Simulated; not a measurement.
**What a trial cell of Cd6Te relaxes into**

Computed with an electronic-structure code, DFT PBE, scalar-relativistic, plane waves, PAW. Cutoff 420 eV, Gaussian smearing, Γ-centred meshes. Cell and atoms relax first on a coarse mesh, the cell is then made exact in the group found at 0.06 to 0.08 Å, and last on a converged mesh; the steps can't lower the symmetry of their start. No spin polarisation.

This trial cell of Cd6Te was written down by chemical analogy (P-31m, No. 162). Its size is a guess.

```
Cd Te
1.0
     5.16000    0.00000    0.00000
    -2.58000    4.46869    0.00000
     0.00000    0.00000    7.40000
Cd Te
6 1
Direct
  0.66670 0.66670 0.31000
  0.33330 0.00000 0.31000
  0.00000 0.66670 0.69000
  0.00000 0.33330 0.31000
  0.66670 0.00000 0.69000
  0.33330 0.33330 0.69000
  0.00000 0.00000 0.00000
```

Formation energies are uncorrected and refer to the elements' standard structures at the same level.

**Question.** Where does the relaxation end?

**Answer.** The symmetry stays P-31m (No. 162). The volume per atom grows by 12.2 %, from 24.4 to 27.3 Å³. The shortest distance goes from 2.87 Å (Cd–Te) to 3.01 Å (Cd–Cd). Conventional cell: a = 5.328 Å, c = 7.786 Å. Cd is surrounded by 4 Cd at 3.01 Å, 1 Te at 3.10 Å and 5 Cd at 3.21–3.37 Å; Te is surrounded by 6 Cd at 3.10 Å.

```cif
data_structure
_symmetry_space_group_name_H-M 'P-31m'
_symmetry_Int_Tables_number 162
_cell_length_a 5.3278
_cell_length_b 5.3278
_cell_length_c 7.7860
_cell_angle_alpha 90.000
_cell_angle_beta 90.000
_cell_angle_gamma 120.000
_cell_volume 191.40
loop_
_atom_site_label
_atom_site_type_symbol
_atom_site_symmetry_multiplicity
_atom_site_Wyckoff_symbol
_atom_site_fract_x
_atom_site_fract_y
_atom_site_fract_z
_atom_site_occupancy
Cd1 Cd 6 k 0.65188 0.65188 0.31962 1
Te1 Te 1 a 0.00000 0.00000 0.00000 1
```

**Question.** Give its energy and gap.

**Answer.**

| Property | Result |
| --- | --- |
| Formation energy | −0.01 eV/atom |
| Gap on the 6×6×4 mesh of the 7-atom cell | 0 eV (a metal) |

The formation energy is too near zero to say whether this cell lies below the elements.

The last run used Gaussian smearing of 0.10 eV. For metals, differences of a few meV/atom aren't resolved. These runs have no spin–orbit coupling, which can matter for Te. The reference form of Te is held partly by dispersion forces, which this level lacks. A structure relaxed within its symmetry needn't be a true minimum. Another cell of the same search, in P4/mmm, lies 14 meV/atom lower, so this cell isn't the stable form at this level.

Timing: 3 of the runs behind this (PBE cell relaxation; inputs of 7 atoms) took 32 s to 3.1 min of wall time each, on one thread of Intel Xeon Platinum 8175M (Skylake/Cascade Lake). Launch command: `dft run input.yaml --threads 1 --pin off --max-ram 2560MiB --backend cpu --events-out ev --progress --plain --runs-dir out`. The hosts were shared with other jobs. The program was a development build.
